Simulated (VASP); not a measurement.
# Settings for CdS: response to an epitaxial strain

CdS, P6_3mc (no. 186), 4 atoms in the cell. RPBE, relaxations at fixed in-plane lattice; PAW potentials Cd, S (PBE set). VASP 6.6.1.

Wanted: D ln c / d ln a, c relaxed at each in-plane lattice within 0.03 d ln c / d ln a; biaxial modulus within 3 %.

The series start from Cutoff ENCUT (eV): 400; k mesh: 5 × 5 × 3; EDIFFG: -0.002; Largest in-plane strain: 0.02. Each series keeps the choices made before it, and each single choice may use up half of a tolerance. Times cover all steps of a run.

## Cutoff ENCUT (eV)

| Cutoff ENCUT (eV) | D ln c / d ln a, c relaxed at each in-plane lattice (d ln c / d ln a) | Biaxial modulus (GPa) | Time (s) |
|---|---|---|---|
| 250 | -0.819 | 90.56 | 120 |
| 300 | -0.792 | 85.51 | 128 |
| 350 | -0.824 | 84.63 | 166 |
| 400 | -0.811 | 85.76 | 228 |
| 450 | -0.795 | 85.64 | 217 |
| 500 (reference) | -0.791 | 84.81 | 211 |

## k mesh

| k mesh | D ln c / d ln a, c relaxed at each in-plane lattice (d ln c / d ln a) | Biaxial modulus (GPa) | Time (s) |
|---|---|---|---|
| 3 × 3 × 2 | -0.792 | 85.8 | 192 |
| 4 × 4 × 2 | -0.787 | 86.38 | 197 |
| 5 × 5 × 3 | -0.795 | 85.64 | 217 |
| 6 × 6 × 4 | -0.794 | 85.63 | 405 |
| 8 × 8 × 5 (reference) | -0.794 | 85.55 | 428 |

## EDIFFG

| EDIFFG | D ln c / d ln a, c relaxed at each in-plane lattice (d ln c / d ln a) | Biaxial modulus (GPa) | Time (s) |
|---|---|---|---|
| -0.05 | -0.726 | 91.33 | 140 |
| -0.02 | -0.763 | 86.53 | 151 |
| -0.01 | -0.770 | 86.47 | 163 |
| -0.005 | -0.788 | 85.92 | 190 |
| -0.002 | -0.792 | 85.8 | 192 |
| -0.0005 (reference) | -0.799 | 85.39 | 246 |

## Largest in-plane strain

| Largest in-plane strain | D ln c / d ln a, c relaxed at each in-plane lattice (d ln c / d ln a) | Biaxial modulus (GPa) | Time (s) |
|---|---|---|---|
| 0.03 | -0.793 | 85.48 | 173 |
| 0.02 | -0.788 | 85.92 | 190 |
| 0.01 | -0.783 | 85.63 | 162 |
| 0.005 (reference) | -0.791 | 85.36 | 152 |

## Question

The rows run from the loosest to the tightest. For each series: choose the loosest value from which every tighter one stays within half of the tolerance.

## Answer

- Cutoff ENCUT (eV): 450
- k mesh: 3 × 3 × 2
- EDIFFG: -0.005
- Largest in-plane strain: 0.03

## All choices together

| Input | D ln c / d ln a, c relaxed at each in-plane lattice (d ln c / d ln a) | Biaxial modulus (GPa) | Time (s) |
|---|---|---|---|
| only the atoms relax, so c stays (naive) | 0.000 | 113 | 136 |
| chosen settings | -0.793 | 85.48 | 173 |
| reference settings throughout | -0.793 | 84.94 | 429 |

The tolerance is met.

## The input

INCAR.step1:
```
PREC     = Accurate       # precision mode
ENCUT    = 450            # plane-wave cutoff, eV
EDIFF    = 1E-8           # SCF threshold, eV
ISMEAR   = 0              # smearing method
SIGMA    = 0.05           # smearing width, eV
LREAL    = False          # projectors in reciprocal space
LASPH    = True           # aspherical terms in the spheres
NELM     = 100            # most SCF steps
ALGO     = Normal         # electronic algorithm
LWAVE    = False          # write WAVECAR
LCHARG   = False          # write CHGCAR
GGA      = RP             # functional
IBRION   = 2              # ionic algorithm
NSW      = 60             # ionic steps
ISIF     = 3              # what is computed and relaxed
EDIFFG   = -0.002         # ionic threshold
POTIM    = 0.5            # step
KPAR     = 4             
```

INCAR.step2, as INCAR.step1 but for:
```
- EDIFFG = -0.002
+ EDIFFG = -0.005
+ LATTICE_CONSTRAINTS = .FALSE. .FALSE. .TRUE.
```

KPOINTS:
```
Automatic mesh
0
Gamma
  3 3 2
  0 0 0
```

POSCAR.step1:
```
CdS
1.0
    4.1500000000      0.0000000000      0.0000000000
   -2.0750000000      3.5940054300      0.0000000000
    0.0000000000      0.0000000000      6.7370000000
Cd S
2 2
Direct
    0.6666666700      0.3333333300      0.5000000000
    0.3333333300      0.6666666700      0.0000000000
    0.6666666700      0.3333333300      0.8750000000
    0.3333333300      0.6666666700      0.3750000000
```

POSCAR.step2:
```
CdS
1.0
    4.2724524976      0.0000000000      0.0000000000
   -2.1362262488      3.7000524040      0.0000000000
    0.0000000000      0.0000000000      6.8920653090
Cd S
2 2
Direct
    0.6666666700      0.3333333300      0.4991508684
    0.3333333300      0.6666666700      0.9991508684
    0.6666666700      0.3333333300      0.8758491316
    0.3333333300      0.6666666700      0.3758491316
```

POSCAR.step4:
```
CdS
1.0
    4.1442789226      0.0000000000      0.0000000000
   -2.0721394613      3.5890508319      0.0000000000
    0.0000000000      0.0000000000      6.8920653090
Cd S
2 2
Direct
    0.6666666700      0.3333333300      0.4991508684
    0.3333333300      0.6666666700      0.9991508684
    0.6666666700      0.3333333300      0.8758491316
    0.3333333300      0.6666666700      0.3758491316
```

POSCAR.step6:
```
CdS
1.0
    4.2083657101      0.0000000000      0.0000000000
   -2.1041828551      3.6445516180      0.0000000000
    0.0000000000      0.0000000000      6.8920653090
Cd S
2 2
Direct
    0.6666666700      0.3333333300      0.4991508684
    0.3333333300      0.6666666700      0.9991508684
    0.6666666700      0.3333333300      0.8758491316
    0.3333333300      0.6666666700      0.3758491316
```

POSCAR.step8:
```
CdS
1.0
    4.3365392850      0.0000000000      0.0000000000
   -2.1682696425      3.7555531901      0.0000000000
    0.0000000000      0.0000000000      6.8920653090
Cd S
2 2
Direct
    0.6666666700      0.3333333300      0.4991508684
    0.3333333300      0.6666666700      0.9991508684
    0.6666666700      0.3333333300      0.8758491316
    0.3333333300      0.6666666700      0.3758491316
```

POSCAR.step10:
```
CdS
1.0
    4.4006260725      0.0000000000      0.0000000000
   -2.2003130362      3.8110539762      0.0000000000
    0.0000000000      0.0000000000      6.8920653090
Cd S
2 2
Direct
    0.6666666700      0.3333333300      0.4991508684
    0.3333333300      0.6666666700      0.9991508684
    0.6666666700      0.3333333300      0.8758491316
    0.3333333300      0.6666666700      0.3758491316
```

Commands (each step's output is kept before the next begins):
```
cat potpaw_PBE.64/Cd/POTCAR potpaw_PBE.64/S/POTCAR > POTCAR
cp INCAR.step1 INCAR
cp POSCAR.step1 POSCAR
mpirun -np 4 vasp_std > vasp.out
# POSCAR: the relaxed cell with a and b scaled by 1
cp INCAR.step2 INCAR
cp POSCAR.step2 POSCAR
mpirun -np 4 vasp_std > vasp.out
cp CONTCAR POSCAR
mpirun -np 4 vasp_std > vasp.out
# POSCAR: the relaxed cell with a and b scaled by 0.97
cp POSCAR.step4 POSCAR
mpirun -np 4 vasp_std > vasp.out
cp CONTCAR POSCAR
mpirun -np 4 vasp_std > vasp.out
# POSCAR: the relaxed cell with a and b scaled by 0.985
cp POSCAR.step6 POSCAR
mpirun -np 4 vasp_std > vasp.out
cp CONTCAR POSCAR
mpirun -np 4 vasp_std > vasp.out
# POSCAR: the relaxed cell with a and b scaled by 1.015
cp POSCAR.step8 POSCAR
mpirun -np 4 vasp_std > vasp.out
cp CONTCAR POSCAR
mpirun -np 4 vasp_std > vasp.out
# POSCAR: the relaxed cell with a and b scaled by 1.03
cp POSCAR.step10 POSCAR
mpirun -np 4 vasp_std > vasp.out
cp CONTCAR POSCAR
mpirun -np 4 vasp_std > vasp.out
```

The chosen input took VASP 6.6.1 173 s on 4 cores (Intel Xeon 6975P-C (Granite Rapids)), a shared host.

## An input that fails: the whole cell relaxes, so the strain is gone

It runs to its end, but against the unchanged starting input it is off by 0.794 d ln c / d ln a in the D ln c / d ln a, c relaxed at each in-plane lattice, 100 % in the biaxial modulus.

Changes against the starting input:
```
(steps 2 and 3 and 4 and 5 and 6 and 7 and 8 and 9 and 10 and 11)
- LATTICE_CONSTRAINTS = .FALSE. .FALSE. .TRUE.
```
